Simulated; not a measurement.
## What a trial cell of AlRh relaxes into

Level of theory: DFT PBE, scalar-relativistic, plane waves, PAW. Cutoff 420 eV, Γ-centred k mesh, Gaussian smearing, no spin polarisation in the final step.

The start puts AlRh on the sites of a reported TbCu cell (P4/mmm, No. 123), with Al in place of Tb, Rh in place of Cu, at a guessed volume.

```
Al Rh
1.0
     2.99263    0.00000    0.00000
     0.00000    2.99263    0.00000
     0.00000    0.00000    3.02812
Al Rh
1 1
Direct
  0.50000 0.50000 0.50000
  0.00000 0.00000 0.00000
```

Cell and atoms relax at zero pressure; the relaxation can't lower the symmetry of the start.

The zero of energy is the elements' standard structures at the same level; no fitted shifts are applied.

(1) Which crystal results?

(2) What are its volume, energy, density and gap?

Answers

(1) It ends in Pm-3m (No. 221). The result has the caesium chloride structure. Conventional cell: a = 3.001 Å. Al is coordinated by 8 Rh at 2.60 Å and 6 Al at 3.00 Å; Rh has 8 Al at 2.60 Å and 6 Rh at 3.00 Å.

```cif
data_structure
_symmetry_space_group_name_H-M 'Pm-3m'
_symmetry_Int_Tables_number 221
_cell_length_a 3.0013
_cell_length_b 3.0013
_cell_length_c 3.0013
_cell_angle_alpha 90.000
_cell_angle_beta 90.000
_cell_angle_gamma 90.000
_cell_volume 27.03
loop_
_atom_site_label
_atom_site_type_symbol
_atom_site_symmetry_multiplicity
_atom_site_Wyckoff_symbol
_atom_site_fract_x
_atom_site_fract_y
_atom_site_fract_z
_atom_site_occupancy
Al1 Al 1 b 0.50000 0.50000 0.50000 1
Rh1 Rh 1 a 0.00000 0.00000 0.00000 1
```

(2) The volume per atom is 13.52 Å³, the density is 7.98 g/cm³ and the energy over the elements is -1.08 eV/atom. The gap on the 18×18×18 mesh is 0 eV (a metal).

The final run used a 18×18×18 mesh on its 2-atom cell and 0.10 eV smearing. For metals, differences of a few meV/atom aren't resolved. Symmetry constrained the relaxation, so the result can be a saddle point. The steps took about 40 core-seconds in all.

Cost: 2 runs of about 0.72 core-minutes in all, on Intel Xeon Platinum 8488C (Sapphire Rapids) (shared hosts).